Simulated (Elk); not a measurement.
**Band table of a virtual crystal with nuclear charges 23.74**

```
cell (Å)
  -1.4211 1.4211 1.4211
  1.4211 -1.4211 1.4211
  1.4211 1.4211 -1.4211
atom  nuclear charge  fractional position
  1  23.74  0.0000 0.0000 0.0000
```

The cell is a prototype at a set volume, not relaxed; it needn't be the stable phase.

Level of theory: DFT with PBE, scalar-relativistic, in Elk 11.2.3 (with local patches); a Γ-centred 19×19×19 k mesh, Fermi–Dirac smearing of 0.054 eV, R·Kmax = 7.5, lmax = 8, sphere radii Z=23.74 2.21 bohr, no spin polarisation. all-electron APW+lo with Dirac cores.

Fractional nuclear charges stand for the mean of neighbouring elements (virtual-crystal approximation).

Spin polarisation is left out, though a magnetic state may lie lower. Elk's basis wasn't converged run by run.

Path points, in fractions of the reciprocal vectors: Γ (0.000, 0.000, 0.000), H (0.500, -0.500, 0.500), N (0.000, 0.000, 0.500), P (0.250, 0.250, 0.250). The distance column jumps between branches of the path. Levels in eV from the Fermi level; bands 5 to 10, counted from the lowest band of the run. The gap is zero.

```
# k(1/Å) point b5 b6 b7 b8 b9 b10
0.000 Γ -7.60 -0.52 -0.52 -0.52 1.65 1.65
0.221 - -7.38 -0.53 -0.53 -0.44 1.49 1.72
0.442 - -6.74 -0.53 -0.53 -0.21 1.01 1.90
0.663 - -5.77 -0.50 -0.50 0.15 0.27 2.16
0.884 - -4.65 -0.60 -0.33 -0.33 0.62 2.52
1.105 - -3.68 -1.52 0.00 0.00 1.16 3.11
1.326 - -3.22 -2.39 0.53 0.53 1.73 4.23
1.547 - -3.31 -3.13 1.24 1.24 2.27 5.95
1.769 - -3.69 -3.68 2.04 2.04 2.70 8.05
1.990 - -4.03 -4.02 2.77 2.77 2.98 10.11
2.211 H -4.15 -4.15 3.07 3.07 3.07 11.12
2.434 - -4.03 -4.02 2.65 2.75 3.09 10.66
2.657 - -3.71 -3.62 1.63 1.94 3.15 9.53
2.881 - -3.37 -2.96 0.47 1.10 3.23 8.09
3.104 - -3.33 -2.07 -0.60 0.74 3.33 6.52
3.327 - -3.69 -1.45 -0.97 1.00 3.41 4.90
3.551 - -4.08 -1.99 0.29 1.46 3.31 3.47
3.774 N -4.24 -2.17 1.46 1.69 2.05 3.49
3.997 - -4.22 -2.10 0.84 1.69 2.00 3.23
4.220 - -4.31 -1.89 -0.22 1.55 1.92 2.56
4.444 - -4.83 -1.57 -0.83 1.38 1.70 1.83
4.667 - -5.78 -1.21 -0.82 0.83 1.28 1.75
4.890 - -6.73 -0.86 -0.62 0.12 1.35 1.70
5.114 - -7.37 -0.61 -0.53 -0.36 1.55 1.66
5.337 Γ -7.60 -0.52 -0.52 -0.52 1.65 1.65
5.562 - -7.37 -0.58 -0.58 -0.32 1.61 1.61
5.787 - -6.71 -0.82 -0.82 0.25 1.53 1.53
6.013 - -5.71 -1.20 -1.20 1.16 1.54 1.54
6.238 - -4.52 -1.63 -1.63 1.63 1.63 2.38
6.463 - -3.32 -1.99 -1.99 1.79 1.79 3.86
6.688 - -2.35 -2.19 -2.19 1.93 1.93 5.55
6.914 - -2.22 -2.22 -1.84 2.05 2.05 7.49
7.139 - -2.11 -2.11 -1.86 2.11 2.11 9.72
7.252 P -2.02 -2.02 -2.02 2.12 2.12 10.85
7.364 - -2.22 -1.92 -1.92 2.11 2.11 10.36
7.589 - -2.60 -1.76 -1.76 2.04 2.04 9.62
7.815 - -2.69 -1.75 -1.75 1.96 1.96 9.27
8.040 - -2.34 -2.00 -2.00 1.96 1.96 9.32
8.265 - -2.50 -2.50 -1.49 2.12 2.12 9.65
8.490 - -3.10 -3.10 -0.24 2.40 2.40 10.12
8.716 - -3.65 -3.65 1.23 2.72 2.72 10.61
8.941 - -4.02 -4.02 2.53 2.98 2.98 10.98
9.166 H -4.15 -4.15 3.07 3.07 3.07 11.12
11.080 P -2.02 -2.02 -2.02 2.12 2.12 10.85
11.191 - -2.15 -2.08 -1.83 2.11 2.12 9.95
11.412 - -2.54 -2.30 -1.30 2.00 2.10 8.17
11.633 - -3.22 -2.30 -0.55 1.87 2.08 6.48
11.854 - -3.83 -2.24 0.36 1.76 2.06 4.93
12.075 - -4.19 -2.18 1.26 1.69 2.05 3.71
12.186 N -4.24 -2.17 1.46 1.69 2.05 3.49
```

Time and hardware: the Elk run behind this took 34 s on one thread of Arm Neoverse N1. Command: `OMP_NUM_THREADS=1 elk`. The host was shared with other jobs, which can slow a run.
